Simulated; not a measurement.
A run on a free-standing honeycomb monolayer of BAs left the output below. It starts from the PBE minimum.

Starting structure:
```
CELL_PARAMETERS angstrom
3.38336 0.00000 0.00000
-1.69168 2.93008 0.00000
0.00000 0.00000 24.60000
ATOMIC_POSITIONS crystal
B 0.33333 0.66667 0.33332
As 0.66667 0.33333 0.33334
```
Periodic in the plane only; c spans the vacuum.

Main lines of the log:
```
Functional definition: r2SCAN
Crystal: 2 atoms, lattice volume = 243.872 Å³
Basis set: ecut = 500 eV, 6221 PW (Γ)
Bands: 13, of which v1, the nominal top of the filled ones, is band 9 counted from 1 (8 counted from 0)
Symmetry: 6 space group operations
Space group: P3m1 (ITA 156)
k-points: 19 of 144 (time reversal used)
preconditioner: auto → none  [insulator: Δε(μ)=1.059 eV  σ=0.020 eV  ℏωp=6.7 eV]
relax step 1: F+E_penalty+E_count = -5020.49931256 eV  max|allowed force component| = 7.275e-4 eV/Å  Δτ_max = 0.0000 Å  P = -0.860 N/m  Ω = 243.872 Å³
relax step 2: F+E_penalty+E_count = -5020.50159322 eV  max|allowed force component| = 5.018e-4 eV/Å  Δτ_max = 0.0001 Å  P = -0.372 N/m  Ω = 242.428 Å³
relax step 3: F+E_penalty+E_count = -5020.50211554 eV  max|allowed force component| = 2.244e-4 eV/Å  Δτ_max = 0.0001 Å  P = +0.008 N/m  Ω = 241.334 Å³
relax step 4: F+E_penalty+E_count = -5020.50208299 eV  max|allowed force component| = 1.658e-4 eV/Å  Δτ_max = 0.0000 Å  P = +0.008 N/m  Ω = 241.334 Å³  (SCF on a basis re-selected at this cell)
Free energy (F): -5020.502083 eV
Fermi energy:    -4.604685 eV
--- Per-component energies (eV) ---
  E_band       = -504.524260
  E_kinetic    = 149.236564
  E_local      = -18426.018200
  E_nonlocal   = -657.347313
  E_hartree    = 9165.814364
  E_xc         = -104.045196
  E_vxc        = -123.820625
  E_paw        = -1929.022600
  E_vpaw       = 215.200501
  E_vtau       = 6.596015
  E_ewald      = 6782.356155
  E_core_change = -1.475850
--- Forces (eV/Å), atoms counted from 1 ---
  atom   1  B       0.00000      0.00000      0.00017
  atom   2  As      0.00000      0.00000    -0.00017
--- 2D stress c σ (N/m, compression-positive) ---
        0.008223       0.000000       0.000000
        0.000000       0.008223       0.000000
        0.000000       0.000000       0.000000
  P = ½ c Tr σ = 0.0082 N/m
--- Relaxed structure (3 steps of the walk, 3 accepted, 1 SCFs on fresh bases) ---
  F+E_penalty+E_count = -5020.50208299 eV   max|allowed force component| = 1.658e-4 eV/Å
  cell:  # Å, volume = 241.3340 Å³
    - [3.365708, 0.000000, 0.000000]
    - [-1.682854, 2.914788, 0.000000]
    - [0.000000, 0.000000, 24.600000]
  atoms:
    - { symbol: B, position: [0.333333, 0.666667, 0.333331] }
    - { symbol: As, position: [0.666667, 0.333333, 0.333336] }
```

Q: What input produced it? Give the YAML.

A:
```yaml
crystal:
  # lattice and atoms as above
  periodic: [true, true, false]
kpoints:
  mp_grid: { grid: [12, 12, 1] }
hamiltonian:
  xc: r2scan
scf:
  occupations: { method: fermi_dirac, width: 0.02 }
relax:
  f_tol: 0.005
  cell: {}
```
A stress in N/m and a mesh with one point along c mark a sheet. The relax steps with a changing cell volume need the relax block with cell. This is the file that was run; thresholds and some counts can't be read off the log exactly.

It took 15 s on 1 × NVIDIA H100 80GB HBM3 with 2 threads of AMD EPYC 7R13 Processor (Zen 3) (shared host); peak host memory 1.3 GiB.

No spin polarisation and no zero-point or thermal motion; the cell was built from a prototype and may be hypothetical.
